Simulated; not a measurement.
# AlGa2As3: a closer look at a trial structure, part 3 of 3

Aim: for this structure of AlGa2As3, see whether it has a gap, which orbitals make up the states near it and how charge is shared, tighten the relaxation and test it by its phonons.

DFT PBE, scalar-relativistic, plane waves, PAW. The steps go on from the part before.

### 7 Phonons on a q mesh

input.yaml

```yaml
crystal:
  lattice:
    - [4.0591382169, 0.0, 0.0]
    - [-2.0295691085, 3.5153168133, 0.0]
    - [0.0, 0.0, 9.939913065]
  atoms:
    - { symbol: Al, position: [0.3333333333, 0.6666666667, 0.6671670099] }
    - { symbol: Ga, position: [0.0, 0.0, 0.9997799496] }
    - { symbol: Ga, position: [0.6666666667, 0.3333333333, 0.3332872994] }
    - { symbol: As, position: [0.6666666667, 0.3333333333, 0.0833483305] }
    - { symbol: As, position: [0.3333333333, 0.6666666667, 0.4173956313] }
    - { symbol: As, position: [0.0, 0.0, 0.7490207794] }
basis:
  ecutwfc: 420
kpoints:
  mp_grid: { grid: [12, 12, 4] }
hamiltonian:
  xc: pbe
scf:
  occupations: { method: fixed }
output:
  eigenvalues: true
phonons:
  method: dfpt
  dielectric: true
  rigid_motions: translations
  eigenvectors: true
  qmesh: [2, 2, 1]
  temperatures: { t_max: 1000, t_step: 100 }
  qpath:
    path:
      - [[0.0, 0.0, 0.0], [0.5, 0.0, 0.0], [0.33333333, 0.33333333, 0.0], [0.0, 0.0, 0.0], [0.0, 0.0, 0.5], [0.5, 0.0, 0.5], [0.33333333, 0.33333333, 0.5], [0.0, 0.0, 0.5]]
      - [[0.5, 0.0, 0.5], [0.5, 0.0, 0.0]]
      - [[0.33333333, 0.33333333, 0.5], [0.33333333, 0.33333333, 0.0]]
    npoints: 8
```

Started as:

```bash
$ dft run input.yaml --threads 4 --pin off --max-ram 8192MiB --backend cpu --events-out ev --progress --plain --runs-dir out
```

Log:

```text
Warning: phonons: the dynamical matrix that this run interpolates holds no multipole term above the dipole-dipole one, and a site of this crystal is no centre of inversion, so its interpolated transverse optical and acoustic branches and sound speeds can stay off near Gamma, and the density of states and the thermodynamics with them. What a run solves at a wave vector of phonons.qpoints, Gamma apart, where the deck admits one, is free of this, and under fd what a larger phonons.supercell samples
Warning: RAYON_NUM_THREADS=4 ignored (pool sized by the plan → 4); use --threads N
Engine: dft, aarch64-unknown-linux-gnu
Pseudopotentials: kind: paw
Pseudopotential: Al, paw, valence charge 3, recommended cutoff 420 eV (normal), Al.paw
Pseudopotential: Ga, paw, valence charge 13, recommended cutoff 420 eV (normal), Ga.paw
Pseudopotential: As, paw, valence charge 15, recommended cutoff 420 eV (normal), As.paw
Functional definition: PBE
  parameter kappa = 0.804
  parameter beta = 0.06672455060314922
  exchange = pbe_x(kappa = kappa, mu = beta*pi^2/3)
  correlation = pbe_c(beta = beta)
Crystal: 6 atoms, lattice volume = 141.834 Å³
Basis set: ecut = 420 eV, 2793 PW (Γ), exchange–correlation on 60×60×144 points (8 copies of the dense FFT grid, shifted against one another)
Bands: 45, of which v1, the nominal top of the filled ones, is band 37 counted from 1 (36 counted from 0)
Symmetry: 6 space group operations
k-points: 164 of 576 (irreducible under 2 space group operations, time reversal used)
Non-local potential: Al, projectors of the file, l = 0: 2, l = 1: 2, l = 2: 1
Non-local potential: Ga, projectors of the file, l = 0: 2, l = 1: 2, l = 2: 3, l = 3: 1
Non-local potential: As, projectors of the file, l = 0: 2, l = 1: 2, l = 2: 3, l = 3: 1
PAW form: soft (Blöchl's): semilocal exchange-correlation on the pseudo side does not see the compensation charge
PAW one-centre angular grid: Al, 110 points (default); XC on 64 Gauss nodes
PAW one-centre angular grid: Ga, 590 points (default); XC on 64 Gauss nodes
PAW one-centre angular grid: As, 590 points (default); XC on 64 Gauss nodes
Initial density: superposition of atomic densities (neutral atoms: chi_scale 0, normalization atom), corrected by the library's trained network
Initial wavefunctions: pseudopotential atomic-orbital guess
Functional: x = pbe(κ = 0.804, μ = 0.2195149727645171), c = pbe(β = 0.06672455060314922)
SCF iter   1: F=—  HF=-22674.329833 eV  |F-HF|=—  |Δ(HF+E_count)|=         —  Δρ=1.85e-3  dr2=1.09e-2  ethr=1.77e-3  ⟨swp⟩=4.8  Hψ=23675  notcnv=0  defer=883
preconditioner: auto → Resta (q_TF=auto, 2.448 Å⁻¹)  ε∞=3.4  [insulator: Δε(μ)=0.522 eV  Ē_g=13.230 eV  n_scr=36 (ndim 8)  ℏωp=20.7 eV  f_vac=0.065  ε∞_Penn≈3.4]
SCF iter   2: F=—  HF=-22674.325755 eV  |F-HF|=—  |Δ(HF+E_count)|=   4.08e-3  Δρ=1.01e-3  dr2=2.38e-3  ethr=1.47e-5  ⟨swp⟩=2.0  Hψ=12631  notcnv=0  defer=984
SCF iter   3: F=—  HF=-22674.325569 eV  |F-HF|=—  |Δ(HF+E_count)|=   1.86e-4  Δρ=5.23e-4  dr2=4.91e-4  ethr=3.21e-6  ⟨swp⟩=2.0  Hψ=10881  notcnv=0  defer=984
SCF iter   4: F=—  HF=-22674.325425 eV  |F-HF|=—  |Δ(HF+E_count)|=   1.44e-4  Δρ=1.91e-4  dr2=8.56e-5  ethr=6.63e-7  ⟨swp⟩=2.0  Hψ=10865  notcnv=0  defer=960
SCF iter   5: F=—  HF=-22674.325483 eV  |F-HF|=—  |Δ(HF+E_count)|=   5.80e-5  Δρ=5.45e-5  dr2=8.64e-6  ethr=1.16e-7  ⟨swp⟩=3.0  Hψ=13013  notcnv=0  defer=484
SCF iter   6: F=—  HF=-22674.325491 eV  |F-HF|=—  |Δ(HF+E_count)|=   7.66e-6  Δρ=2.47e-5  dr2=1.10e-6  ethr=1.17e-8  ⟨swp⟩=2.0  Hψ=13013  notcnv=0  defer=438
SCF iter   7: F=—  HF=-22674.325492 eV  |F-HF|=—  |Δ(HF+E_count)|=   1.63e-6  Δρ=8.40e-6  dr2=7.63e-8  ethr=1.49e-9  ⟨swp⟩=2.0  Hψ=13016  notcnv=0  defer=437
SCF iter   8: F=—  HF=-22674.325493 eV  |F-HF|=—  |Δ(HF+E_count)|=   2.83e-7  Δρ=2.33e-6  dr2=5.72e-9  ethr=1.03e-10  ⟨swp⟩=2.0  Hψ=13013  notcnv=0  defer=437
SCF iter   9: F=—  HF=-22674.325493 eV  |F-HF|=—  |Δ(HF+E_count)|=   1.59e-9  Δρ=7.12e-7  dr2=5.61e-10  ethr=7.73e-12  ⟨swp⟩=2.0  Hψ=13013  notcnv=0  defer=437
SCF iter  10: F=—  HF=-22674.325493 eV  |F-HF|=—  |Δ(HF+E_count)|=  9.02e-10  Δρ=3.00e-7  dr2=1.14e-10  ethr=1.00e-12  ⟨swp⟩=12.7  Hψ=47605  notcnv=0
SCF iter  11: F=-22674.325493 eV  HF=-22674.325493 eV  |F-HF|=2.18e-11  |Δ(HF+E_count)|=  2.76e-10  Δρ=1.04e-7  dr2=1.79e-11  ethr=1.00e-12  ⟨swp⟩=5.5  Hψ=32287  notcnv=0
SCF 1 converged in 11 iterations: F = -22674.325493 eV  dr2 = 1.79e-11
DFPT response loops at Γ: preconditioner auto → Resta (q_TF=auto, 2.448 Å⁻¹)  ε∞=10.6 (no band partly filled); β = 1.00, the filter's whole step (`scf.mixing.beta` (0.50) is not read by the response loops at its default; to damp them type it under 1.00, their step now; it binds the ground state too); Broyden in place of MSR1
── the response to a field inside a basis, on 14×14×6 k-points: an SCF that follows is theirs, and a resumed run solves both again ──
Bands: 38, of which v1, the nominal top of the filled ones, is band 37 counted from 1 (36 counted from 0)
k-points: 315
Initial density: handed on by an earlier stage of this run
Initial wavefunctions: pseudopotential atomic-orbital guess (no wavefunctions were taken with the density)
Eigensolver: Dense (315 Hₖ)
SCF iter   1: F=—  HF=-22674.195550 eV  |F-HF|=—  |Δ(HF+E_count)|=         —  Δρ=3.57e-4  dr2=9.03e-5  ethr=1.00e-1
preconditioner: auto → Resta (q_TF=auto, 2.448 Å⁻¹)  ε∞=4.3  [insulator: Δε(μ)=0.580 eV  Ē_g=11.431 eV  n_scr=36 (ndim 8)  ℏωp=20.7 eV  f_vac=0.056  ε∞_Penn≈4.3]
SCF iter   2: F=—  HF=-22674.195590 eV  |F-HF|=—  |Δ(HF+E_count)|=   4.06e-5  Δρ=1.90e-4  dr2=2.79e-5  ethr=1.22e-7
SCF iter   3: F=—  HF=-22674.195614 eV  |F-HF|=—  |Δ(HF+E_count)|=   2.42e-5  Δρ=6.00e-5  dr2=3.56e-6  ethr=3.77e-8
SCF iter   4: F=—  HF=-22674.195613 eV  |F-HF|=—  |Δ(HF+E_count)|=   1.90e-6  Δρ=1.70e-5  dr2=5.39e-7  ethr=4.82e-9
SCF iter   5: F=-22674.195613 eV  HF=-22674.195613 eV  |F-HF|=3.62e-9  |Δ(HF+E_count)|=   7.17e-7  Δρ=4.43e-6  dr2=5.77e-8  ethr=7.28e-10
SCF 1 converged in 5 iterations: F = -22674.195613 eV  dr2 = 5.77e-8
DFPT response loops at Γ: preconditioner auto → Resta (q_TF=auto, 2.448 Å⁻¹)  ε∞=10.2 (no band partly filled); β = 1.00, the filter's whole step (`scf.mixing.beta` (0.50) is not read by the response loops at its default; to damp them type it under 1.00, their step now; it binds the ground state too); Broyden in place of MSR1
WARN: field response: ε∞ stands inside a basis, on 14×14×6 points; the force constants stand on the 12×12×4 k-mesh, whose period is 7.92 times the interband length at k = (0.0000, 0.0000, 0.0000), direct gap 0.532 eV, under 14: take them and everything formed from them as unconverged, and compare with a denser kpoints.mp_grid
NSCF: frozen V_eff on 69 k-points
NSCF: frozen V_eff on 328 k-points
DFPT response loops at q = (0, -0.5, 0) (fractional): preconditioner auto → Resta (q_TF=auto, 2.448 Å⁻¹)  ε∞=10.6 (no band partly filled); β = 1.00, the filter's whole step (`scf.mixing.beta` (0.50) is not read by the response loops at its default; to damp them type it under 1.00, their step now; it binds the ground state too); Broyden in place of MSR1
SCF converged after 11 iterations
Free energy (F): -22674.325493 eV
Harris-Foulkes:  -22674.325493 eV  (|F-HF|=2.18e-11)
Internal energy: -22674.325493 eV  (E = F + TS)
E sigma→0 (E₀):  -22674.325493 eV
Fermi energy:    7.041605 eV
--- Per-component energies (eV) ---
  E_band       = -935.166551
  E_kinetic    = 562.105163
  E_local      = -10789.469771  (includes V_loc(G=0)·N_el)
  E_nonlocal   = -1151.433994
  E_hartree    = 5478.546484
  E_xc         = -414.247012
  E_vxc        = -381.020532  (∫ρ·V_xc dr)
  E_paw        = -9952.041638  (= ΣΔE_a)
  E_vpaw       = -132.440157  (= ΣTr[D̂ρ^β])
  E_aug_tail   = -0.000219  (compensation charges beyond the density's cutoff)
  E_ewald      = -6407.784506
  E_smearing   = -0.000000  (= −TS)
  E_closure    = -0.000000  (closes the sum)
  Σ components = -22674.325493   (vs F -22674.325493, Δ=0.00e0)
--- Band table (eV; the first three rows and the last of 164) ---
  k-point 0: bands = ["-27.9232", "-27.9232", "-27.9227", "-27.9150", "-27.9150", "-27.8526", "-27.8526", "-27.8299", "-27.8293", "-27.8293", "-27.7229", "-27.7114", "-27.7114", "-27.6937", "-27.6937", "-7.6000", "-7.5651", "-7.5458", "-7.5458", "-7.5340", "-7.5340", "-7.4856", "-7.4856", "-7.4767", "-7.4767", "-5.1424", "-4.1921", "-4.0335", "1.8879", "2.2887", "6.1295", "6.1295", "6.3077", "6.3077", "7.0152", "7.0416", "7.0416", "7.5737", "8.2631", "8.8901", "10.9158", "10.9163", "10.9163", "11.6356", "11.6356"]
  k-point 1: bands = ["-27.9232", "-27.9232", "-27.9227", "-27.9150", "-27.9150", "-27.8526", "-27.8526", "-27.8299", "-27.8293", "-27.8293", "-27.7229", "-27.7114", "-27.7114", "-27.6937", "-27.6937", "-7.5998", "-7.5654", "-7.5458", "-7.5458", "-7.5339", "-7.5339", "-7.4856", "-7.4856", "-7.4767", "-7.4767", "-5.0756", "-4.5078", "-3.7473", "1.2581", "3.2305", "5.9465", "6.0594", "6.0594", "6.4459", "6.4459", "6.9558", "6.9558", "8.1381", "8.3617", "9.0672", "11.0231", "11.0627", "11.0627", "11.5960", "11.5960"]
  k-point 2: bands = ["-27.9232", "-27.9232", "-27.9227", "-27.9150", "-27.9150", "-27.8526", "-27.8526", "-27.8299", "-27.8293", "-27.8293", "-27.7229", "-27.7114", "-27.7114", "-27.6937", "-27.6937", "-7.5996", "-7.5657", "-7.5458", "-7.5458", "-7.5339", "-7.5339", "-7.4856", "-7.4856", "-7.4767", "-7.4767", "-4.9444", "-4.7522", "-3.5952", "0.9578", "4.3338", "4.7692", "6.0188", "6.0188", "6.6078", "6.6078", "6.8174", "6.8174", "8.1512", "8.6010", "9.2352", "11.3393", "11.3393", "11.4461", "11.4461", "11.5294"]
  k-point 163: bands = ["-27.9232", "-27.9227", "-27.9220", "-27.9151", "-27.9148", "-27.8524", "-27.8518", "-27.8296", "-27.8294", "-27.8292", "-27.7222", "-27.7118", "-27.7115", "-27.6934", "-27.6928", "-7.6288", "-7.5969", "-7.5473", "-7.5278", "-7.5201", "-7.5147", "-7.4922", "-7.4869", "-7.4809", "-7.4751", "-3.5667", "-3.4957", "-2.9384", "0.8901", "1.3082", "1.9519", "3.8032", "4.0458", "4.3105", "4.4146", "5.3297", "5.3595", "9.6626", "10.0390", "11.3035", "11.4216", "11.5927", "12.0060", "12.3876", "12.5284"]
--- Phonons (Γ-DFPT): 12 representative perturbations + reference, on 164 of 576 k-points (Σ response iterations 43) ---
  k mesh reduced under 2 symmetry operations, with k and −k counted as one. Each operation leaves every solved perturbation unchanged. A smaller set is not considered because the run solves the response to a homogeneous field
  ASR residual: 1.272e-4 → 0.000e0 eV/Å²; symmetrization residual: 5.548e-5 eV/Å²
  ASR residual per site (eV/Å²): 1.27e-4 2.43e-5 3.71e-5 1.08e-5 1.48e-5 2.55e-5
  Γ frequencies (cm⁻¹): 0.00 0.00 0.00 56.09 56.09 63.37 63.37 153.18 170.53 242.63 242.63 244.59 248.53 248.53 251.04 341.41 341.41 352.87
  ε∞ (high-frequency dielectric tensor):
       12.935410     0.000000    -0.000000
        0.000000    12.935410     0.000000
       -0.000000     0.000000    12.656930
  ε⁰ (static dielectric tensor: ions relaxed, cell fixed):
       15.101172     0.000000    -0.000000
        0.000000    15.101172    -0.000000
       -0.000000    -0.000000    14.880516
  ε⁰ − ε∞ (ionic part):
        2.165762     0.000000    -0.000000
        0.000000     2.165762    -0.000000
       -0.000000    -0.000000     2.223586
  softest optical mode at Γ: 56.09 cm⁻¹; the repairs (sum rule, projections) moved no ω² at Γ by more than (3.37 cm⁻¹)²
  Born effective charges Z* (e; rows j = field, columns β = displacement):
    site 0:
         2.04338    0.00000   -0.00000
         0.00000    2.04338    0.00000
        -0.00000    0.00000    2.31829
    site 1:
         2.27014    0.00000   -0.00000
         0.00000    2.27014   -0.00000
        -0.00000   -0.00000    2.15337
    site 2:
         2.22279    0.00000   -0.00000
         0.00000    2.22279   -0.00000
        -0.00000   -0.00000    2.16313
    site 3:
        -2.17220   -0.00000    0.00000
        -0.00000   -2.17220   -0.00000
         0.00000   -0.00000   -2.00503
    site 4:
        -2.19964   -0.00000    0.00000
         0.00000   -2.19964   -0.00000
         0.00000   -0.00000   -2.24131
    site 5:
        -2.16446   -0.00000    0.00000
        -0.00000   -2.16446    0.00000
         0.00000    0.00000   -2.38845
  Z* charge neutrality: 1.164e-2 e pre-enforcement
  solved inside a basis spanned on kpoints, on 14×14×6 k-points transformed towards the longest dipole: ε∞ is read to err by 7.5e-2, Z* by 3.2e-2 e (field_mesh: kpoints solves on kpoints); Z* is corrected for what the basis lacks
  optical modes at Γ without the LO–TO term, one row a degenerate level:
      ω (cm⁻¹)  modes    IR ((D/Å)²/amu)
         56.09      2             0.0018
         63.37      2             0.0302
        153.18      1             0.0207
        170.53      1             0.1978
        242.63      2             1.1808
        244.59      1             0.5516
        248.53      2            10.0486
        251.04      1             4.9787
        341.41      2            11.3302
        352.87      1             6.4708
  optical modes at Γ + LO–TO along q̂ = [1.0000, 0.0000, 0.0000]:
      ω (cm⁻¹)  modes    IR ((D/Å)²/amu)
         56.09      1             0.0009
         56.10      1             0.0006
         63.37      1             0.0151
         63.48      1             0.0110
        153.18      1             0.0207
        170.53      1             0.1978
        242.63      1             0.5904
        243.06      1             0.0519
        244.59      1             0.5516
        248.53      1             5.0243
        251.04      1             4.9787
        259.46      1             4.2608
        341.41      1             5.6651
        352.01      1             6.9715
        352.87      1             6.4708
  optical modes at Γ + LO–TO along q̂ = [0.0000, 1.0000, 0.0000]:
      ω (cm⁻¹)  modes    IR ((D/Å)²/amu)
         56.09      1             0.0009
         56.10      1             0.0006
         63.37      1             0.0151
         63.48      1             0.0110
        153.18      1             0.0207
        170.53      1             0.1978
        242.63      1             0.5904
        243.06      1             0.0519
        244.59      1             0.5516
        248.53      1             5.0243
        251.04      1             4.9787
        259.46      1             4.2608
        341.41      1             5.6651
        352.01      1             6.9715
        352.87      1             6.4708
  optical modes at Γ + LO–TO along q̂ = [0.0000, 0.0000, 1.0000]:
      ω (cm⁻¹)  modes    IR ((D/Å)²/amu)
         56.09      2             0.0018
         63.37      2             0.0302
        153.24      1             0.0125
        171.07      1             0.1219
        242.63      2             1.1808
        245.02      1             0.0552
        248.53      2            10.0486
        261.96      1             4.2124
        341.41      2            11.3302
        364.72      1             7.8175
--- Phonons (arbitrary-q DFPT): 2 irreducible q on the 2×2×1 mesh ---
  q = [0.0000, 0.0000, 0.0000] (star 1, of the zone-centre solve; hermiticity 5.15e-6, symmetrization 2.99e-6): -0.00 -0.00 0.00 56.09 56.09 63.37 63.37 153.18 170.53 242.63 242.63 244.59 248.53 248.53 251.04 341.41 341.41 352.87
  q = [0.0000, -0.5000, 0.0000] (star 3, 18 solved perturbations on 164 of 576 k-point pairs; hermiticity 1.38e-6, symmetrization 1.29e-10): 68.66 72.54 78.71 87.34 89.82 103.27 171.59 184.95 206.80 219.75 224.97 234.41 235.89 238.65 248.13 322.55 324.30 353.33
  sum rule: each row above includes the acoustic sum rule's correction from the zone centre's row sums; it moved no ω² by more than (1.13 cm⁻¹)²
  mesh force constants: q→R imaginary residual 2.90e-17; ASR residual 1.272e-4 → 0.000e0 eV/Å²; symmetrization residual 1.066e-14 eV/Å²
  interpolated dispersion: 76 rows × 18 modes
  density of states and harmonic sums: on the 18×18×7 q-mesh, interpolated from the force constants of a 2×2×1 supercell (with the dipole–dipole term)
  largest difference from the sums on the solved wave vectors: F 1.63e-1 eV, S 2.27e-4 and C_V 6.42e-5 eV/K
  zero-point energy: 0.211747 eV/cell   skipped modes (ω ≤ 0): 4, of them read as no rigid motion or as one in doubt: 1 (2.646e-3 modes/cell left out, lowest -6.35 cm⁻¹)   left out of the sums: 2.20e-4 of the cell's modes: C_V's classical limit lies that fraction below 3 k_B per atom; for a crystal, a wire or a layer, F and S can be off by more, and a phonons.interpolated_qmesh denser along its periods is the remedy for the sampling
```

Run time: 22 min. Hardware: 4 threads of Arm Neoverse V1, shared host; peak memory 4.1 GiB.

Frequencies at the path's corners, from the force constants of the 2×2×1 mesh (cm⁻¹):

```
point                                                           frequencies
    M    69 72 79 87 90 103 172 185 207 220 225 234 236 239 248 322 324 353
    K  69 71 81 120 123 139 177 184 185 207 211 233 243 243 244 320 331 340
    A       32 32 36 36 70 70 83 93 204 232 242 242 249 249 266 341 341 365
    L    50 68 73 90 95 109 183 188 195 219 225 235 238 239 246 322 324 353
    H  72 75 87 113 115 134 180 186 188 207 212 236 240 243 244 320 331 340
```

Phonon density of states in bins of 20 cm⁻¹:

| bin centre (cm⁻¹) | share of modes (%) |
| --- | --- |
| 0 | 0.0 |
| 20 | 0.5 |
| 40 | 2.8 |
| 60 | 8.6 |
| 80 | 10.9 |
| 100 | 7.0 |
| 120 | 5.2 |
| 140 | 2.1 |
| 160 | 3.0 |
| 180 | 7.3 |
| 200 | 2.6 |
| 220 | 7.0 |
| 240 | 23.3 |
| 260 | 2.8 |
| 280 | 0.0 |
| 300 | 0.0 |
| 320 | 5.8 |
| 340 | 7.3 |
| 360 | 3.5 |

phthermo.tsv, divided by the number of atoms:

```
T (K)  F_vib (meV)  S (k_B)  C_V (k_B)
    0         35.3     0.00       0.00
  100         30.8     1.32       1.71
  200         12.6     2.81       2.51
  300        -16.5     3.89       2.76
  400        -53.6     4.70       2.86
  500        -97.0     5.34       2.91
  600       -145.4     5.88       2.94
  700       -198.0     6.33       2.95
  800       -254.3     6.72       2.96
  900       -313.8     7.07       2.97
 1000       -376.1     7.39       2.98
```

### 8 Results

The summary covers parts 1 to 3.

| quantity | value |
| --- | --- |
| gap | 0.53 eV, direct on the path |
| Bader charges | Al +1.94, Ga +0.68, As -1.63 to -0.67 e |
| highest frequency on the q mesh (Γ without the LO field) | 353 cm⁻¹ |
| zero-point energy | 35.3 meV/atom |
| S and C_V at 300 K | 3.89 and 2.76 k_B/atom |

**Reading.** The gap is 0.53 eV, with the valence top at Γ and the conduction bottom at Γ on the path. Of the projected weight, the top eV of the valence band is As 4p (78 %), and the lowest eV of the conduction band Ga 4s (31 %) and As 4p (21 %). The charge transfer is moderate (1.9 e by Bader), and the ELF peak of 0.92 on the Al–As line shows directed, polar covalent bonding. No mode on the 2×2×1 mesh is imaginary. The q mesh is coarse, so values between its points are rough. At 300 K the heat capacity has reached 92 % of the Dulong–Petit value, so most modes are already excited.
